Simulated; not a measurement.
MgCl2 in the CdI2 structure, relaxed with r2SCAN+rVV10 in a PAW code. It is trigonal, P-3m1 (No. 164); conventional cell a = 3.622 Å, c = 5.829 Å, 22.08 Å³ an atom. Mg has 6 Cl at 2.50 Å; Cl has 3 Mg at 2.50 Å.

The axes x, y and z are those of this cell:
```
CELL_PARAMETERS angstrom
3.62230 0.00000 0.00000
-1.81115 3.13701 0.00000
0.00000 0.00000 5.82913
ATOMIC_POSITIONS crystal
Mg 0.00000 0.00000 0.00000
Cl 0.33333 0.66667 0.23475
Cl 0.66667 0.33333 0.76525
```

Unstrained: PBE gives a direct gap of 5.554 eV at Γ. With r2SCAN the gap is 6.408 eV and direct, at Γ. The HSE06 gap is direct at Γ: 6.951 eV. Meshes: PBE 12×12×4, r2SCAN 12×12×4, HSE06 6×6×4. Strains are changes of length per length, and xy shears are angles. After each strain the atoms were relaxed again with r2SCAN+rVV10 within the symmetry that the strain leaves, so tilts or polar shifts that break it weren't tested; points keep the names that they have in the unstrained zone. Simulation only: spin-unpolarised, and no claim that this is the phase found in nature.

Task: Estimate what epitaxial -1.5 % in the xy plane, free normal strain +0.75 % does to the gap.

Result: PBE: the gap goes from 5.554 to 5.773 eV (+0.219 eV). r2SCAN: the gap goes from 6.408 to 6.641 eV (+0.233 eV). HSE06: the gap goes from 6.951 to 7.180 eV (+0.229 eV).

Task: Apply isotropic -2.5 % on every length. How far does the gap move, against the unstrained cell?

Result: PBE: the gap goes from 5.554 to 5.818 eV (+0.264 eV). r2SCAN: the gap goes from 6.408 to 6.701 eV (+0.293 eV). HSE06: the gap goes from 6.951 to 7.231 eV (+0.280 eV).

Task: For epitaxial -2.5 % in the xy plane, how far does the free direction move, and what happens to the gap?

Result: The normal strain at zero normal stress is +1.50 %, 0.60 of the in-plane strain with the sign turned. PBE: the gap goes from 5.554 to 5.928 eV (+0.374 eV); least and direct gap lie within 0.04 eV, so its kind isn't settled. r2SCAN: the gap goes from 6.408 to 6.805 eV (+0.397 eV); least and direct gap lie within 0.04 eV, so its kind isn't settled. HSE06: the gap goes from 6.951 to 7.341 eV (+0.390 eV); least and direct gap lie within 0.04 eV, so its kind isn't settled.

Task: Estimate what xy shear, engineering strain (angle) +4.0 % does to the gap.

Result: PBE: the gap goes from 5.554 to 5.539 eV (-0.015 eV). r2SCAN: the gap goes from 6.408 to 6.392 eV (-0.016 eV). HSE06: the gap goes from 6.951 to 6.935 eV (-0.016 eV).

Task: Apply uniaxial -2.5 % along z, other directions held. How far does the gap move, against the unstrained cell?

Result: PBE: the gap goes from 5.554 to 5.480 eV (-0.074 eV). r2SCAN: the gap goes from 6.408 to 6.335 eV (-0.073 eV). HSE06: the gap goes from 6.951 to 6.876 eV (-0.075 eV).

The meshes of the hybrids are coarse, so their gaps aren't converged to the digits shown.

Wall times with 3 atoms in the input: PBE single point (6 runs), 1.8 to 7.1 s each; r2SCAN single point (6 runs), 4.8 to 20 s each; HSE06 single point (6 runs), 33 to 73 s each. They ran on 2 threads (processor not recorded). Launch command: `dft run input.yaml --threads 2 --pin off --max-ram 2211MiB --backend cpu --events-out ev --progress --plain --runs-dir out`. Each time covers all that its run computed. The program was a development build.
